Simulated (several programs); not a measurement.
PbClI (Janus 1T monolayer) from semi-empirical methods to plane-wave DFT

PbClI (Janus 1T monolayer), relaxed with r2SCAN in the unnamed code, was computed with several methods. In-plane lattice: a = 4.494 Å, b = 4.494 Å, γ = 120.0°; thickness between the outer nuclei 3.32 Å. Pb has 3 Cl at 2.94 Å and 3 I at 3.24 Å; Cl has 3 Pb at 2.94 Å; I has 3 Pb at 3.24 Å. (Calculated; spin-unpolarised; the phase may be known or hypothetical.)

```
Pb Cl I
1.0
     4.49445    0.00000    0.00000
    -2.24723    3.89231    0.00000
     0.00000    0.00000   30.25247
Pb Cl I
1 1 1
Direct
  0.00000 0.00000 0.30378
  0.33333 0.66667 0.34916
  0.66667 0.33333 0.23954
```
Periodic in the plane only; c spans the vacuum.

Gaps and times are for a single point on this cell. Times are rough, from shared hosts (Arm Neoverse V2), and each method has its own mesh and cell size. PM6 (MOPAC), PM7 (MOPAC), GFN1-xTB (tblite), GFN2-xTB (tblite) treat a cluster of cells at its zone centre, which samples few k points: where these miss a band edge, the gap comes out too large for that reason alone. Gaps from k meshes are read at a limited set of points (mesh, symmetry points, PBE's band edges), so each method's own least gap may be somewhat smaller. xTB and the PM methods were fitted mostly to molecules, and can miss a solid's gap by electronvolts. Minimal bases can be far off for gaps. Times of the plane-wave rungs are withheld (a dash), since they come from other jobs, hosts and meshes; the meshes of hybrids and Hartree-Fock don't converge their gaps to the digits shown. GLLB-SC's gap includes the derivative discontinuity. d marks a direct gap, i an indirect one (no mark: not told apart).

| method | kind | gap (eV) | atoms computed | processor time |
| --- | --- | --- | --- | --- |
| GFN1-xTB (tblite) | tight binding | 4.24 | cluster | – |
| GFN2-xTB (tblite) | tight binding | 5.49 | cluster | – |
| PM7 (MOPAC) | semi-empirical | 7.33 | cluster | – |
| PM6 (MOPAC) | semi-empirical | 5.66 | cluster | – |
| PBE/single zeta (GPAW) | small basis | 2.74 i | 3 | – |
| light PBE (260 eV, its own mesh) | light plane-wave | 2.95 i | 3 | 5.3 s |
| PBE | semilocal | 2.93 i | 3 | – |
| LDA | semilocal | 2.75 i | 3 | – |
| r2SCAN | semilocal | 3.34 i | 3 | – |
| PBE+SOC | semilocal | 2.18 i | 3 | – |
| GLLB-SC (GPAW) | model potential | 4.99 | 3 | – |
| HSE06 | hybrid | 3.75 i | 3 | – |
| PBE0 | hybrid | 4.43 i | 3 | – |
| r2SCANh | hybrid | 3.88 i | 3 | – |

Against HSE06 (3.75 eV) the nearest gap at the points sampled is that of r2SCANh (+0.13 eV) and the farthest that of PM7 (MOPAC) (+3.58 eV). HSE06 is only a yardstick of convenience, and nearness to it can be luck.

Only the rows marked +SOC include spin-orbit coupling.
